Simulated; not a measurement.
HfSSe (Janus 2H monolayer) at its r2SCAN geometry, run in a PAW code at 4 levels of theory. All values are calculated for a non-magnetic cell, which may be hypothetical.

The LDA input:
```yaml
crystal:
  lattice:
    - [3.6046180682, 0.0, 0.0]
    - [-1.8023090341, 3.121690818, 0.0]
    - [0.0, 0.0, 31.1269876384]
  atoms:
    - { symbol: Hf, position: [0.3333333333, 0.6666666667, 0.2914821514] }
    - { symbol: S, position: [0.6666666667, 0.3333333333, 0.3395893081] }
    - { symbol: Se, position: [0.6666666667, 0.3333333333, 0.2363430271] }
  periodic: [true, true, false]
kpoints:
  mp_grid: { grid: [12, 12, 1] }
  band_path:
    path:
      - [0.0, 0.0, 0.0]
      - [0.5, 0.0, 0.0]
      - [0.3333333333, 0.3333333333, 0.0]
      - [-0.114583, 0.229167, 0.0]
      - [0.0, 0.411458, 0.0]
      - [0.4, 0.0, 0.0]
    npoints: 1
hamiltonian:
  xc: lda
scf:
  occupations: { method: fixed }
  n_extra_bands: 4
output:
  forces: true
  stress: true
  eigenvalues: true
```

Main results, then, where recorded, the levels near the gap in eV from the Fermi energy (columns number the bands from 0), one row a point of the path (Γ, M, K, K–Γ (0.66), Γ–M (0.82), Γ–M (0.80)):
```
Crystal: 3 atoms, lattice volume = 350.257 Å³
Symmetry: 6 space group operations
Space group: P3m1 (ITA 156)
```
```
Basis set: ecut = 420 eV, 6741 PW (Γ)
k-points: 19 of 144 (time reversal used)
SCF 1 converged in 9 iterations: F = -21733.257196 eV  dr2 = 1.23e-8
Free energy (F): -21733.257196 eV
Fermi energy:    -6.779387 eV
--- Forces (eV/Å), atoms counted from 1 ---
  atom   1  Hf      0.00000      0.00000      0.13183
  atom   2  S       0.00000      0.00000    -0.40685
  atom   3  Se      0.00000      0.00000      0.27492
--- 2D stress c σ (N/m, compression-positive) ---
       -3.205717       0.000000       0.000000
        0.000000      -3.205717       0.000000
        0.000000       0.000000       0.000000
  P = ½ c Tr σ = -3.2057 N/m
```
```tsv
band_21	band_22	band_23	band_24	band_25	band_26
-0.378	-0.080	-0.080	2.493	4.076	4.076
-1.854	-0.382	-0.298	0.909	4.422	4.559
-2.400	-1.631	-0.449	1.755	3.144	5.335
-1.322	-0.643	0.020	1.717	3.768	4.025
-1.799	-0.412	-0.289	0.876	4.306	4.435
-1.784	-0.420	-0.286	0.876	4.280	4.408
```

With LDA the valence top lies at K–Γ (0.66 of the way from K) and the conduction bottom at Γ–M (0.82 of the way from Γ), 0.86 eV higher; the smallest vertical gap, at Γ–M (0.80 of the way from Γ), is 1.16 eV.

PBE+SOC. Against the first input these blocks differ (the band path and keys that only write files left aside):
```yaml
hamiltonian:
  xc: pbe
scf:
  occupations: { method: fermi_dirac, width: 0.02 }
  n_extra_bands: 8
magnetization:
  noncollinear: true
  spin_orbit: true
```

```
Basis set: ecut = 420 eV, 6741 PW (Γ)
k-points: 19 of 144 (time reversal used)
SCF 1 converged in 10 iterations: F = -22115.095418 eV  dr2 = 2.37e-8
Free energy (F): -22115.095418 eV
Fermi energy:    -6.046055 eV
--- Forces (eV/Å), atoms counted from 1 ---
  atom   1  Hf      0.00000      0.00000      0.13741
  atom   2  S       0.00000      0.00000      0.16262
  atom   3  Se      0.00000      0.00000    -0.30004
--- 2D stress c σ (N/m, compression-positive) ---
        0.341291       0.000000       0.000000
        0.000000       0.341291       0.000000
        0.000000       0.000000       0.000000
  P = ½ c Tr σ = 0.3413 N/m
```
```tsv
band_42	band_43	band_44	band_45	band_46	band_47	band_48	band_49	band_50	band_51	band_52	band_53
-0.948	-0.948	-0.645	-0.645	-0.495	-0.495	2.103	2.103	3.535	3.535	3.594	3.594
-2.375	-2.375	-1.033	-1.033	-0.734	-0.734	0.490	0.490	3.930	3.930	4.256	4.256
-2.996	-2.887	-2.232	-2.063	-0.995	-0.961	1.197	1.487	2.780	2.783	4.769	4.873
-1.881	-1.785	-1.186	-1.161	-0.563	-0.447	1.286	1.356	3.282	3.367	3.546	3.700
-2.325	-2.316	-1.047	-1.045	-0.738	-0.736	0.463	0.472	3.800	3.858	4.075	4.173
-2.311	-2.301	-1.050	-1.048	-0.738	-0.736	0.465	0.474	3.775	3.834	4.043	4.145
```

PBE+SOC gives an indirect gap of 0.91 eV, from K–Γ (0.66 of the way from K) to Γ–M (0.82 of the way from Γ); the least direct gap is 1.20 eV at Γ–M (0.82 of the way from Γ). The mean in-plane stress at these positions is +0.34 N/m, compression counted positive.

Problem. Another run on the same cell gave
```
Basis set: ecut = 420 eV, 6741 PW (Γ)
k-points: 7 of 36 (time reversal used)
SCF 1 stopped early in 6 iterations: F = -22096.284947 eV  dr2 = 1.50e-5
SCF 2 stopped early in 8 iterations: F = -22098.886464 eV  dr2 = 3.25e-6
hybrid outer 1: dexx = +1.850e-2 eV, tail = 1.13e-3 eV
SCF 3 converged in 6 iterations: F = -22098.886461 eV  dr2 = 4.26e-10
hybrid outer 2: dexx = +3.083e-6 eV, tail = 9.54e-8 eV, Δε = 8.64e-3 eV, ΔF = 2.68e-2 eV/Å
SCF 4 converged in 2 iterations: F = -22098.886461 eV  dr2 = 6.22e-10
hybrid outer 3: dexx = +2.350e-9 eV, tail = 1.88e-9 eV, Δε = 1.68e-4 eV, ΔF = 1.07e-4 eV/Å
Free energy (F): -22098.886461 eV
Fermi energy:    -7.258478 eV
--- Forces (eV/Å), atoms counted from 1 ---
  atom   1  Hf      0.00000      0.00000    -0.02592
  atom   2  S       0.00000      0.00000    -0.00278
  atom   3  Se      0.00000      0.00000      0.02866
--- 2D stress c σ (N/m, compression-positive) ---
        0.048154       0.000000       0.000000
        0.000000       0.048154       0.000000
        0.000000       0.000000       0.000000
  P = ½ c Tr σ = 0.0482 N/m
```
```tsv
band_21	band_22	band_23	band_24	band_25	band_26
-0.393	0.000	0.000	3.658	5.088	5.088
-2.052	-0.413	-0.337	1.765	5.715	5.962
-2.677	-1.786	-0.508	2.750	4.405	6.486
-1.385	-0.640	0.019	2.772	4.865	5.145
-1.990	-0.437	-0.326	1.767	5.572	5.724
-1.974	-0.443	-0.322	1.774	5.539	5.686
```
Which level of theory and mesh gave it?

Solution. It is HSE06, judged by the exchange loop and the size of the gap (a near hybrid could fit too), on 6×6×1; the blocks that differ from the first input, but for the band path:
```yaml
kpoints:
  mp_grid: { grid: [6, 6, 1] }
hamiltonian:
  xc: hse06
```
HSE06 gives an indirect gap of 1.75 eV, from K–Γ (0.66 of the way from K) to M; the least direct gap is 2.09 eV at Γ–M (0.82 of the way from Γ). The mean stress, 0.0 N/m, is small, and the program warns that its thresholds are loose for a hybrid's stress.

Problem. Another run on the same cell gave
```
Basis set: ecut = 420 eV, 6741 PW (Γ)
k-points: 7 of 36 (time reversal used)
SCF 1 stopped early in 7 iterations: F = -22115.091208 eV  dr2 = 7.52e-5
SCF 2 stopped early in 7 iterations: F = -22100.028312 eV  dr2 = 7.55e-7
hybrid outer 1: dexx = +1.854e-2 eV, tail = 1.11e-3 eV
SCF 3 converged in 5 iterations: F = -22100.028294 eV  dr2 = 1.20e-8
hybrid outer 2: dexx = +2.341e-6 eV, tail = 1.33e-7 eV, Δε = 5.59e-3 eV
Free energy (F): -22100.028294 eV
Fermi energy:    -7.136198 eV
```
```tsv
band_42	band_43	band_44	band_45	band_46	band_47	band_48	band_49	band_50	band_51	band_52	band_53
-0.567	-0.567	-0.185	-0.185	0.000	0.000	3.544	3.544	4.880	4.880	5.007	5.007
-2.163	-2.163	-0.670	-0.670	-0.335	-0.335	1.659	1.659	5.519	5.519	5.849	5.849
-2.856	-2.732	-2.002	-1.796	-0.644	-0.608	2.501	2.796	4.291	4.296	6.316	6.341
-1.563	-1.457	-0.785	-0.766	-0.153	-0.015	2.628	2.701	4.690	4.779	4.979	5.113
-2.106	-2.096	-0.679	-0.678	-0.339	-0.336	1.657	1.667	5.354	5.420	5.617	5.751
-2.090	-2.080	-0.680	-0.679	-0.339	-0.336	1.665	1.675	5.322	5.391	5.578	5.712
```
Which level of theory and mesh gave it?

Solution. It is HSE06+SOC, judged by the exchange loop and the size of the gap (a near hybrid could fit too), on 6×6×1; the blocks that differ from the first input, but for the band path:
```yaml
kpoints:
  mp_grid: { grid: [6, 6, 1] }
hamiltonian:
  xc: hse06
scf:
  occupations: { method: fixed }
  n_extra_bands: 8
magnetization:
  noncollinear: true
  spin_orbit: true
output:
  eigenvalues: true
```
HSE06+SOC gives an indirect gap of 1.66 eV, from Γ to Γ–M (0.82 of the way from Γ); the least direct gap is 1.99 eV at Γ–M (0.82 of the way from Γ).

The hybrids run on coarser meshes, which limits their stresses and small splittings of levels.

Totals of different functionals, or with and without spin-orbit coupling, can't be compared.

Only the levels marked +SOC include spin-orbit coupling.

The meshes of the hybrids are coarse, so their gaps aren't converged to the digits shown.

Cost: 7 timed runs behind this (inputs of 3 atoms) needed 8 s to 2.3 min of wall time each (median 66 s), on 2 threads of AMD EPYC 7R13 (Zen 3), plus one NVIDIA H100 GPU for 5 of the runs. Of these: LDA single point, 8 s on 2 threads; PBE band structure, 11 s on 2 threads; PBE relaxation, 66 s on one NVIDIA H100 GPU, with 2 threads; r2SCAN relaxation, 69 s on one NVIDIA H100 GPU, with 2 threads; HSE06 single point, 1.8 min on one NVIDIA H100 GPU, with 2 threads. The times give a sense of scale, and aren't a controlled comparison. The hosts were shared, and the program was a development build.
